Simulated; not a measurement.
# Cd4TeSe3 (P-4m2) at 2 levels of theory

One geometry, relaxed with PBE; plane waves with PAW potentials, scalar-relativistic. No spin polarisation. Gaps are the least over mesh and band path; pressure is positive in compression.

```
Cd Te Se
1.0
     4.46397    0.00000    0.00000
     0.00000    4.46397    0.00000
     0.00000    0.00000   12.55936
Cd Te Se
4 1 3
Direct
  0.50000 0.00000 0.86135
  0.00000 0.50000 0.13865
  0.50000 0.00000 0.37997
  0.00000 0.50000 0.62003
  0.00000 0.00000 0.00000
  0.50000 0.50000 0.25958
  0.00000 0.00000 0.50000
  0.50000 0.50000 0.74042
```

```csv
level,cutoff (eV),k mesh,gap (eV),pressure (GPa)
PBE,420,8×8×4,0.38,0.0
```

Q: What comes out on the same cell with LDA?

A:
```json
{"level": "LDA", "cutoff (eV)": "420", "k mesh": "8×8×4", "gap (eV)": "0.12", "pressure (GPa)": "-4.1"}
```

Spin-orbit coupling matters for the bands of heavy elements and is left out.

The cell was found from a structure generator's guess, not taken from experiment.

Wall times with 8 atoms in the input, where recorded: PBE cell relaxation, 9.7 min; LDA single point, 13 min; PBE single point, 13 min. They ran on one thread of Intel Xeon at 2.5 GHz (Skylake/Cascade Lake). This isn't a like-for-like benchmark. The hosts were shared, and the program was a development build.
